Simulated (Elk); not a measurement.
# A metal with nuclear charge 4.18 (Be–B)

In a virtual crystal each site holds one averaged atom with a fractional nuclear charge, a model of a random alloy or of doping without local disorder.

Elk 11.2.3 (with local patches), all-electron APW+lo, PBE, scalar-relativistic bands, R·Kmax = 7.5, lmax = 8, energies extrapolated to zero smearing, Fermi–Dirac smearing of 0.082 eV, spheres of 1.93 bohr, meshes bcc 22×22×22, fcc 21×21×21, hcp 20×20×11; all structures at 7.66 Å³/atom, hcp at c/a = 1.62. For eight real non-magnetic metals such differences agreed with a second LAPW code within 2 meV/atom on the same meshes, but the meshes themselves leave up to 10 meV/atom. N(EF) comes from the interpolated density of states. The volume was set, not relaxed.

| structure | E − E(bcc, no spin) (meV/atom) | N(EF), interpolated DOS (states/eV/atom) |
| --- | --- | --- |
| bcc | 0.0 | ? |
| fcc | ? | 0.34 |
| hcp | -153.1 | 0.27 |

**Question.** Give the missing entry: row "bcc", column "N(EF), interpolated DOS (states/eV/atom)".

**Answer.** 0.41.

**Question.** What belongs in the row "fcc", column "E − E(bcc, no spin) (meV/atom)"?

**Answer.** -111.5.

Time and hardware: 3 timed runs behind this needed 11 to 26 s of wall time each, on one thread of Arm Neoverse V1. Launch command: `OMP_NUM_THREADS=1 elk`. The hosts were shared with other jobs, which can slow a run.
